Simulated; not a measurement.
ZnGeO₃ (LiNbO3 type) at its r2SCAN geometry, run in a plane-wave code at 2 levels of theory. These are computed values for a spin-unpolarised cell that may be hypothetical; none is a measurement.

The HSE06 input:
```yaml
crystal:
  lattice:
    - [2.5079215799, 1.4479491993, 4.350653923]
    - [-2.5079215799, 1.4479491993, 4.350653923]
    - [0.0, -2.8958983985, 4.350653923]
  atoms:
    - { symbol: Zn, position: [0.7717054714, 0.7717054714, 0.7717054714] }
    - { symbol: Zn, position: [0.2717054714, 0.2717054714, 0.2717054714] }
    - { symbol: Ge, position: [0.4953770088, 0.4953770088, 0.4953770088] }
    - { symbol: Ge, position: [0.9953770088, 0.9953770088, -0.0046229912] }
    - { symbol: O, position: [0.622463466, 0.2233299099, 0.859124144] }
    - { symbol: O, position: [0.859124144, 0.622463466, 0.2233299099] }
    - { symbol: O, position: [0.122463466, 0.359124144, 0.7233299099] }
    - { symbol: O, position: [0.2233299099, 0.859124144, 0.622463466] }
    - { symbol: O, position: [0.7233299099, 0.122463466, 0.359124144] }
    - { symbol: O, position: [0.359124144, 0.7233299099, 0.122463466] }
kpoints:
  mp_grid: { grid: [4, 4, 4] }
  band_path:
    path:
      - [0.0, 0.0, 0.0]
      - [-0.5, -0.5, -0.5]
      - [-0.5, -0.2405091535, -0.7594908465]
      - [-0.2405091535, 0.2405091535, -0.5]
      - [0.0, 0.0, -0.5]
      - [0.0, 0.3702545768, -0.3702545768]
      - [-0.3702545768, 0.0, -0.6297454232]
      - [-0.5, 0.0, -0.5]
    npoints: 1
hamiltonian:
  xc: hse06
scf:
  occupations: { method: fixed }
  n_extra_bands: 6
output:
  forces: true
  stress: true
  eigenvalues: true
```

Main results, then, where recorded, the levels near the gap in eV from the Fermi energy (columns number the bands from 0), one row a point of the path (Γ, T, H₂, H₀, L, S₀, S₂, F):
```
Crystal: 10 atoms, lattice volume = 94.792 Å³
Symmetry: 6 space group operations
Space group: R3c (ITA 161)
```
```
Basis set: ecut = 420 eV, 1875 PW (Γ)
Bands: 50, of which v1, the nominal top of the filled ones, is band 44 counted from 1 (43 counted from 0)
k-points: 13 of 64 (time reversal used)
Exchange kernel: α = 0.2500, screened, ω = 0.2079 Å⁻¹, Wigner–Seitz truncation, v(0) = 1044.6358 eV·Å³, q-mesh 4×4×4
hybrid outer 1: dexx = +5.563e-2 eV, tail = 2.20e-4 eV
hybrid outer 2: dexx = +3.042e-6 eV, tail = 8.02e-8 eV, Δε = 4.68e-3 eV, ΔF = 8.71e-3 eV/Å
hybrid outer 3: dexx = +1.478e-9 eV, tail = 1.45e-9 eV, Δε = 1.16e-4 eV, ΔF = 1.53e-4 eV/Å
Free energy (F): -18633.348397 eV
Fermi energy:    8.632303 eV
--- Forces (eV/Å), atoms counted from 1 ---
  atom   1  Zn      0.00000      0.00000      0.03146
  atom   2  Zn      0.00000      0.00000      0.03146
  atom   3  Ge      0.00000      0.00000    -0.00403
  atom   4  Ge      0.00000      0.00000    -0.00403
  atom   5  O       0.02373      0.09628    -0.00915
  atom   6  O     -0.09525    -0.02759    -0.00915
  atom   7  O       0.09525    -0.02759    -0.00915
  atom   8  O       0.07152    -0.06869    -0.00915
  atom   9  O     -0.02373      0.09628    -0.00915
  atom  10  O     -0.07152    -0.06869    -0.00915
--- Stress (GPa, compression-positive) ---
       -0.481408       0.000000       0.000000
        0.000000      -0.481408       0.000000
        0.000000       0.000000      -0.306247
  P = ⅓ Tr σ = -0.4230 GPa (-4.230 kbar)
```
```tsv
band_41	band_42	band_43	band_44	band_45	band_46
-0.503	0.000	0.000	3.680	7.614	8.038
-0.353	-0.353	-0.353	6.962	6.962	9.296
-0.791	-0.531	-0.531	7.489	7.489	9.441
-0.791	-0.531	-0.531	7.489	7.489	9.441
-0.767	-0.396	-0.396	6.832	6.832	8.865
-0.734	-0.456	-0.388	7.203	7.450	9.304
-0.734	-0.456	-0.388	7.203	7.450	9.304
-0.806	-0.472	-0.375	7.013	8.778	8.917
```

The HSE06 gap is direct at Γ: 3.68 eV.

PBE0. Against the first input these blocks differ (the band path and keys that only write files left aside):
```yaml
hamiltonian:
  xc: pbe0
```

```
Basis set: ecut = 420 eV, 1875 PW (Γ)
Bands: 50, of which v1, the nominal top of the filled ones, is band 44 counted from 1 (43 counted from 0)
k-points: 13 of 64 (time reversal used)
Exchange kernel: α = 0.2500, full range, Wigner–Seitz truncation, v(0) = 11528.5492 eV·Å³, q-mesh 4×4×4
hybrid outer 1: dexx = +7.027e-2 eV, tail = 2.52e-4 eV
hybrid outer 2: dexx = +3.643e-6 eV, tail = 9.80e-8 eV, Δε = 4.21e-3 eV, ΔF = 7.89e-3 eV/Å
hybrid outer 3: dexx = +1.907e-9 eV, tail = 1.71e-9 eV, Δε = 8.29e-5 eV, ΔF = 4.99e-5 eV/Å
Free energy (F): -18634.029177 eV
Fermi energy:    8.231324 eV
--- Forces (eV/Å), atoms counted from 1 ---
  atom   1  Zn      0.00000      0.00000      0.02266
  atom   2  Zn      0.00000      0.00000      0.02266
  atom   3  Ge      0.00000      0.00000      0.00667
  atom   4  Ge      0.00000      0.00000      0.00667
  atom   5  O       0.02097      0.09117    -0.00977
  atom   6  O     -0.08945    -0.02742    -0.00977
  atom   7  O       0.08945    -0.02742    -0.00977
  atom   8  O       0.06847    -0.06375    -0.00977
  atom   9  O     -0.02097      0.09117    -0.00977
  atom  10  O     -0.06847    -0.06375    -0.00977
--- Stress (GPa, compression-positive) ---
       -0.620299       0.000000       0.000000
        0.000000      -0.620299       0.000000
        0.000000       0.000000      -0.420922
  P = ⅓ Tr σ = -0.5538 GPa (-5.538 kbar)
```
```tsv
band_41	band_42	band_43	band_44	band_45	band_46
-0.494	0.000	0.000	4.402	8.377	8.796
-0.352	-0.352	-0.352	7.727	7.727	10.060
-0.791	-0.532	-0.532	8.260	8.260	10.211
-0.791	-0.532	-0.532	8.260	8.260	10.211
-0.770	-0.397	-0.397	7.598	7.598	9.631
-0.735	-0.456	-0.388	7.974	8.218	10.073
-0.735	-0.456	-0.388	7.974	8.218	10.073
-0.809	-0.472	-0.375	7.786	9.556	9.684
```

PBE0 gives a direct gap of 4.40 eV at Γ. With the atoms held, the mean pressure is -0.6 GPa (compression positive). The stress of a hybrid is loosely converged here.

Totals of different functionals can't be compared.

Spin-orbit coupling is left out.

The meshes of the hybrids are coarse, so their gaps aren't converged to the digits shown.

Wall time of the runs with 10 atoms in the input: PBE band structure, 13 s on 2 threads; PBE0 single point, 54 s on one NVIDIA H100 GPU, with 2 threads; HSE06 single point, 63 s on one NVIDIA H100 GPU, with 2 threads; PBE relaxation, 77 s on 2 threads; r2SCAN relaxation, 82 s on 2 threads. They ran on 2 threads of AMD EPYC 7R13 (Zen 3), plus one NVIDIA H100 GPU for 2 of the runs. Launch command of the longest: `dft run input.yaml --threads 2 --pin off --max-ram 20275MiB --backend cpu --events-out ev --progress --plain --runs-dir out`. The times give a sense of scale, and aren't a controlled comparison. The hosts were shared, and the program was a development build.
